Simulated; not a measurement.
**LaAgS$_{2}$: reading a single point**

```xyz
16
Lattice="12.9850 0.2966 -0.2734 0.0880 4.0388 0.0164 -0.1285 0.0260 6.5245" Properties=species:S:1:pos:R:3 pbc="T T T"
La    1.6925    1.0604    3.2291
La    4.6812    3.0952    6.3999
La    8.2809    1.2300   -0.0935
La   11.1710    3.3146    3.1056
Ag    5.7904    1.1340    2.4535
Ag    0.6603    3.0902    5.8759
Ag   12.3576    1.3124    0.4255
Ag    7.1195    3.2367    3.8438
S     3.7887    1.1333    1.3794
S     2.7292    3.1224    4.6620
S    10.3132    1.3001    1.6460
S     9.0956    3.1974    4.8823
S     5.8874    1.1762    4.8577
S     0.4856    3.0777    1.6088
S    12.3789    1.3821    4.5541
S     6.9758    3.1841    1.3854
```

Method: r2SCAN, no spin polarisation; PAW, plane waves to 500 eV, 2×5×3 (shifted by 0.5, 0.5, 0.5 steps) mesh, fermi-dirac occupations (width 0.1 eV), atoms fixed.

(1) What does the stress say?

(2) Where is the largest force?

(3) What is the band gap?

(4) Which orbitals make up the band edges?

Origin: a cell with some sites substituted, so it need not be a known compound. Caveats: an odd or shifted mesh can miss the band edges, so this level's true gap may be smaller; atoms or cell far from equilibrium; f levels without a U or exact exchange are poorly placed.

Run time, from a saved density: 4.8 min on 2 threads of Arm Neoverse N1, with other jobs on the host, peak memory 1.5 GiB. The time holds forces, stress, Bader, DOS, ELF.

Results:

(1) The pressure is 19.8 GPa (compression positive), so with the atoms held at these fractions the cell would first expand; the forces are large, so a full relaxation may end otherwise. The principal stresses 15.8, 18.2, 25.3 GPa differ, so its shape would change too.

(2) The largest is on S14: 2.61 eV/Å, components (0.74, -0.39, 2.47). It makes 154° with the line to a nearest neighbour, Ag6 at 2.28 Å, pointing away from it.

(3) The gap on the k mesh is 2.62 eV; the mesh may miss the band edges, so the true gap of this level can be smaller.

(4) Within 0.7 eV of the edges, the states project mainly on S p (62 %) and Ag d (23 %) below the gap and on La d (58 %) and La f (17 %) above it.
